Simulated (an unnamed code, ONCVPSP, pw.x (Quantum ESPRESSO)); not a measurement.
## From atom to crystal: ONCV potential for P (Z = 15)

ONCVPSP 4.0.1.1 (patched build) input, shortened (lines: element, Z, core and valence counts, functional; n l f; lmax; l rc ep ncon nbas qcut; lloc lpopt rc5 dvloc0; l nproj debl; icmod fcfact rcfact), PBE, scalar-relativistic:

```
  P 15.00    3    1        4      upf
    1    0    2.00
    2    0    2.00
    2    1    6.00
    3    0    2.00
    2
    0    1.50    0.00    4    7    5.50
    1    1.55    0.03    4    8    4.80
    2    1.25    0.23    4    8    7.70
    4    5    0.80    2.00
    0    2    3.40
    1    1    2.10
    2    2    0.50
    3    4.50    1.20
```

In the p channel the program set the typed energies aside and used 0.050 Ha. In the d channel the program set the typed energies aside and used 0.050, 0.550 Ha.

Atomic tests: cutoffs needed: 12 Ha and 14 Ha (the cutoffs (Ha) at which the residual kinetic energy of the hardest occupied pseudo-wave falls to 1 and 0.1 mHa per electron); ghost test: no bound ghost flagged; GHOST(+) flagged for s at 81.5 eV; largest excitation error: +1061 meV (all-electron minus pseudo) for 3s2 3p3, out of 4 test configurations.

Crystal test: bcc P in pw.x 7.5, no spin, 15³ k-points, Fermi–Dirac smearing 0.01 Ry, cutoffs 50/200 Ry. The reference is all-electron LAPW (unnamed code) with the same functional, mesh and smearing; V0 and B0 come from Birch–Murnaghan fits to the pressures at five volumes. Errors are pseudo minus all-electron; Δ is the rms difference of the E(V) curves that follow from these fits, minima aligned, over ±6 % about the mean V0. Mesh and smearing are coarse, so the numbers serve the comparison and aren't converged zero-temperature values; the lattice is a test structure that the element need not adopt.

| V (Å³/atom) | P all-electron (GPa) | P pseudo (GPa) |
| --- | --- | --- |
| 13.593 | 4.70 | -1.00 |
| 13.950 | 1.90 | -3.37 |
| 14.308 | -0.58 | -5.46 |
| 14.666 | -2.78 | -7.32 |
| 15.023 | -4.74 | -8.97 |

All-electron: a0 = 3.052 Å (V0 = 14.22 Å³/atom), B0 = 95.6 GPa.

Pseudopotential: mean pressure error (GPa): -4.92. The pressure does not cross zero within the volumes sampled, so no fit is given. This is a poor potential for the solid.

Question: At the middle volume, how do free energy and pressure move when the wave cutoff is lowered (ecutrho kept at four times it)?

Answer:

| cutoff (Ry) | shift of F (meV/atom) | shift of P (GPa) |
| --- | --- | --- |
| 22 | +198.9 | -5.11 |
| 30 | +45.1 | -1.05 |
| 40 | +6.6 | -0.07 |

The run at the middle volume (120 k-points, 9 iterations) took about 7.9 s on one core of a shared host (Neoverse-V2, 96 threads, 742 GiB, load 87).
